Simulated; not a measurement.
## Two states of CdCuF4

```xyz
12
Lattice="0.1891 5.3908 -0.0653 5.2598 0.1891 -0.0450 2.7680 2.8532 -4.9779" Properties=species:S:1:pos:R:3 pbc="T T T"
Cd    2.8375    2.4757   -2.6961
Cd    5.5435    5.6177   -2.4463
F     0.2329    2.6770   -0.1630
Cu    2.7034    5.4738   -0.1163
F     3.8131    6.6012   -3.8965
F     4.5206    3.7778   -3.9079
Cu    7.0954    4.5248   -3.7394
F     6.5408    7.3842   -3.7993
F     3.6522    4.4124   -1.2430
F     4.3234    1.7739   -1.4174
F     1.5933    1.0374   -1.2170
F     1.3033    3.7874   -1.2618
```

Single point with r2SCAN, with U_eff = 1.22 eV on Cu d (all-electron-ortho-atomic projectors). Cutoff 500 eV, PAW datasets, 4×4×4 (shifted by 0, 0.5, 0 steps) k mesh, fermi-dirac filling (width 0.1 eV). The cell carries a charge of -1 e on a uniform background.

State A: no moments (no spin polarisation). State B: F3 up, Cu4 up (collinear spin).

Question: Compare the two self-consistent states.

Answer: State B is lower by 55.2 meV an atom at zero smearing; in free energy at this smearing B lies -50.3 meV an atom from A.

| state | free energy (meV/atom) | largest moment in a small sphere (μB) | net moment (μB/cell) | gap on mesh (eV) | pressure (GPa) | largest force (eV/Å) |
| --- | --- | --- | --- | --- | --- | --- |
| A | 50.3 | 0.00 | 0.00 | metal | n/a | 8.14 |
| B | 0.0 | 0.69 | 1.49 | metal | n/a | 8.16 |

Origin: a cell with a point defect, so it need not be a known compound. Caveats: the k mesh is coarse if the cell is a metal; atoms or cell far from equilibrium; charged cell with a uniform background; odd electron count without spin polarisation, so a magnetic state may lie lower.

Of two timed runs behind this (inputs of 12 atoms), the shorter took 76 s of wall time and the longer 2.4 min, on 2 threads (processor not recorded). The program was a development build.
